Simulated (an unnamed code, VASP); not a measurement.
Two plane-wave programs on H4C

```
CELL_PARAMETERS angstrom
8.68543 0.00000 0.00000
0.00000 8.68543 0.00000
0.00000 0.00000 8.68543
ATOMIC_POSITIONS crystal
C 0.38935 0.27484 0.97240
C 0.77427 0.12885 0.34411
C 0.00628 0.84981 0.20399
C 0.98756 0.58728 0.67181
C 0.64974 0.45112 0.52527
C 0.01823 0.30697 0.94888
C 0.74209 0.93589 0.80424
C 0.28309 0.06530 0.29614
H 0.39780 0.39542 0.00649
H 0.28583 0.22600 0.02158
H 0.48804 0.21048 0.01462
H 0.38187 0.26788 0.84718
H 0.73237 0.10893 0.22773
H 0.69631 0.07650 0.42738
H 0.78000 0.25165 0.36426
H 0.88848 0.07996 0.35746
H 0.08288 0.81542 0.29667
H 0.88841 0.82179 0.23414
H 0.04110 0.79270 0.09820
H 0.01545 0.97302 0.18817
H 0.11161 0.57199 0.66096
H 0.93802 0.61856 0.56126
H 0.96315 0.67617 0.75658
H 0.93569 0.48028 0.70982
H 0.74514 0.37239 0.54409
H 0.64806 0.48650 0.40472
H 0.66517 0.55095 0.59913
H 0.54240 0.39253 0.55278
H 0.98434 0.31502 0.82894
H 0.05239 0.18843 0.97240
H 0.92345 0.34065 0.02326
H 0.11496 0.38402 0.96810
H 0.62979 0.99121 0.80911
H 0.82695 0.00860 0.86089
H 0.77513 0.91859 0.68465
H 0.73663 0.82507 0.86242
H 0.35982 0.14919 0.34815
H 0.22989 0.99506 0.38477
H 0.34567 0.99053 0.21660
H 0.19331 0.12470 0.23274
```

Alike in both runs: functional r2SCAN; dispersion D3(BJ); k mesh 1 × 1 × 1; occupations fermi-dirac, width 0.02 eV; no spin polarisation.

The unnamed code relaxed the structure, and its values are those at the end. VASP's run is a single point on that final structure, the one shown.

|  | VASP | unnamed code |
| --- | --- | --- |
| version | VASP 6.6.1 | unnamed code |
| potentials or method | VASP PAW PBE potentials, release 64 (C, H) | scalar-relativistic, plane waves, PAW |
| plane-wave cutoff (eV) | 520 | 500 |
| valence electrons in the cell | 64 | 64 |

|  | VASP | unnamed code | unnamed code less VASP |
| --- | --- | --- | --- |
| gap on the k mesh at the Fermi level (eV) | 7.94 | 7.93 | -0.010 |
| rms of the force components (eV/Å) | 0.064 | 0.068 | +0.0046 |
| dispersion energy (meV/atom) | -10.1 | -10.1 | 0.00 |

With one functional, cell and mesh, what is left measures potentials, basis and numerics. The unnamed code warned: «dispersion_damping_borrowed».

Caveats: the PAW data sets were made with another functional, which shifts forces and pressure a little (VASP). r2SCAN opens gaps a little over a GGA but as a rule still falls short of measured ones.

Cost of the runs:

|  | unnamed code | VASP |
| --- | --- | --- |
| wall time | 147 s | not given |
| run on | 1 thread | 1 core |
| processor | Arm Neoverse V1 | Intel Xeon 6975P-C (Granite Rapids) |
| launch command | `dft run input.yaml --threads 1 --pin off --max-ram 3072MiB --backend cpu --events-out ev --progress --plain --runs-dir out` | `mpirun -np 1 vasp_gam > vasp.out` |

Each time is that of a single run on a host shared with other jobs, which can slow it. The unnamed code's time covers its whole relaxation, of 2 steps. The unnamed code was a development build.
